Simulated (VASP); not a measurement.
# Settings for GaN: G0W0 on PBE

GaN, P6_3mc (no. 186), 4 atoms in the cell. PBE, GW; PAW potentials Ga_d_GW, N_GW (PBE set). VASP 6.6.1.

Wanted: quasiparticle gap at the zone centre within 0.1 eV; correction of the gap between the band edges on the mesh within 0.1 eV.

GW scheme: G0W0; Iterations: 1.

Correction of the gap between the band edges on the mesh: the quasiparticle gap less the starting one, each between the band edges on the mesh, wherever they lie.

POSCAR:
```
GaN
1.0
    3.1800000000      0.0000000000      0.0000000000
   -1.5900000000      2.7539607840      0.0000000000
    0.0000000000      0.0000000000      5.1660000000
Ga N
2 2
Direct
    0.6666666667      0.3333333333      0.5000000000
    0.3333333333      0.6666666667      0.0000000000
    0.6666666667      0.3333333333      0.8750000000
    0.3333333333      0.6666666667      0.3750000000
```

The series start from Grid for exchange (PRECFOCK): Normal; Response cutoff (eV): 100; Band count (at most all that the basis holds): filled + 1.5 x plane waves under ENCUTGW; Orbital cutoff (eV): 500; k mesh: 3 3 2; Frequency points: 48; Groups of k points: 2. Each series keeps the choices made before it, and each single choice may use up half of a tolerance. Times cover all steps of a run.

## Grid for exchange (PRECFOCK)

| Grid for exchange (PRECFOCK) | Quasiparticle gap at the zone centre (eV) | Correction of the gap between the band edges on the mesh (eV) | Time (s) |
|---|---|---|---|
| Normal | 2.95 | 1.01 | 111 |
| Fast | 2.95 | 1.01 | 65 |
| Low | 2.95 | 1.01 | 76 |

Chosen: Fast, the fastest of those that stay within half of the tolerance.

## Response cutoff (eV)

| Response cutoff (eV) | Quasiparticle gap at the zone centre (eV) | Correction of the gap between the band edges on the mesh (eV) |
|---|---|---|
| 75 | 2.86 | 0.92 |
| 100 | 2.95 | 1.01 |
| 130 | 2.99 | 1.05 |
| 160 | 3.01 | 1.07 |
| 200 | 3.03 | 1.09 |
| 250 (reference) | 3.04 | 1.10 |

Chosen: 160, the loosest value from which every tighter one stays within half of the tolerance.

## Band count (at most all that the basis holds)

| Band count (at most all that the basis holds) | Quasiparticle gap at the zone centre (eV) | Correction of the gap between the band edges on the mesh (eV) | Time (s) |
|---|---|---|---|
| filled + 0.15 x plane waves under ENCUTGW | 2.98 | 1.04 | 42 |
| filled + 0.3 x plane waves under ENCUTGW | 2.98 | 1.04 | 52 |
| filled + 0.6 x plane waves under ENCUTGW | 3.01 | 1.07 | 56 |
| filled + 1.0 x plane waves under ENCUTGW | 3.02 | 1.08 | 75 |
| filled + 1.5 x plane waves under ENCUTGW | 3.01 | 1.07 | 127 |
| filled + 2.0 x plane waves under ENCUTGW (reference) | 3.01 | 1.07 | 120 |

Chosen: filled + 0.15 x plane waves under ENCUTGW.

## Orbital cutoff (eV)

| Orbital cutoff (eV) | Quasiparticle gap at the zone centre (eV) | Correction of the gap between the band edges on the mesh (eV) |
|---|---|---|
| 450 | 2.97 | 1.04 |
| 500 | 2.98 | 1.04 |
| 600 | 2.98 | 1.04 |
| 700 (reference) | 2.97 | 1.03 |

Chosen: 450.

## k mesh

| k mesh | Quasiparticle gap at the zone centre (eV) | Correction of the gap between the band edges on the mesh (eV) |
|---|---|---|
| 2 2 1 | 2.45 | 0.58 |
| 3 3 2 | 2.97 | 1.04 |
| 4 4 2 | 3.11 | 1.14 |
| 6 6 4 (reference) | 3.17 | 1.20 |

Chosen: 6 6 4; the next looser run is off by more than half of the tolerance, so convergence isn't shown beyond this value.

## Frequency points

| Frequency points | Quasiparticle gap at the zone centre (eV) | Correction of the gap between the band edges on the mesh (eV) | Time (s) |
|---|---|---|---|
| 8 | 3.45 | 1.47 | 502 |
| 16 | 2.90 | 0.93 | 559 |
| 32 | 3.17 | 1.20 | 273 |
| 48 | 3.17 | 1.20 | 273 |
| 72 | 3.15 | 1.17 | 274 |
| 96 (reference) | 3.16 | 1.19 | 282 |

Chosen: 32.

## Groups of k points

| Groups of k points | Quasiparticle gap at the zone centre (eV) | Correction of the gap between the band edges on the mesh (eV) | Time (s) |
|---|---|---|---|
| 2 | 3.17 | 1.20 | 273 |
| 4 | 3.17 | 1.20 | 271 |

Chosen: 2; no other choice that stays within half of the tolerance saves 30 % of the time.

Also changed on the way: bands in all (NBANDS): 48.

A joint check of all choices isn't shown.

## The input

INCAR.step1:
```
SYSTEM = GaN
ALGO = Normal
EDIFF = 1E-8
ENCUT = 450
GGA = PE
ISMEAR = 0
KPAR = 2
LASPH = .True.
LCHARG = .False.
LREAL = .False.
LWAVE = .True.
NELM = 150
PREC = Accurate
SIGMA = 0.05
```

INCAR.step2, as INCAR.step1 but for:
```
- ALGO = Normal
- NELM = 150
+ ALGO = Exact
+ ISTART = 1
+ LOPTICS = .True.
+ NBANDS = 48
+ NELM = 1
```

INCAR.step3:
```
SYSTEM = GaN
ALGO = EVGW0
ENCUT = 450
ENCUTGW = 160
GGA = PE
ISMEAR = 0
ISTART = 1
KPAR = 2
LASPH = .True.
LCHARG = .False.
LREAL = .False.
LWAVE = .False.
NBANDS = 48
NBANDSGW = 22
NELMGW = 1
NOMEGA = 32
PREC = Accurate
PRECFOCK = Fast
SIGMA = 0.05
```

KPOINTS:
```
Automatic mesh
0
Gamma
  6 6 4
  0 0 0
```

Commands (each step's output is kept before the next begins):
```
cat potpaw_PBE.64/Ga_d_GW/POTCAR potpaw_PBE.64/N_GW/POTCAR > POTCAR
cp INCAR.step1 INCAR
mpirun -np 4 vasp_std > vasp.out
cp INCAR.step2 INCAR
mpirun -np 4 vasp_std > vasp.out
cp INCAR.step3 INCAR
mpirun -np 4 vasp_std > vasp.out
```

Limits: the sum over empty states is short: their number is 0.15 times that of the plane waves under the response cutoff.

The chosen input took VASP 6.6.1 273 s on 4 cores (Intel Xeon Platinum 8259CL @ 2.50GHz (Skylake/Cascade Lake)), a shared host.

## An input that fails: NOMEGA = 3

It runs to its end, but against the unchanged starting input it is off by 0.28 eV in the quasiparticle gap at the zone centre, 0.28 eV in the correction of the gap between the band edges on the mesh.

Frequency points: 48 becomes 3.

Changes against the starting input:
```
(step 3)
- NOMEGA = 48
+ NOMEGA = 3
```
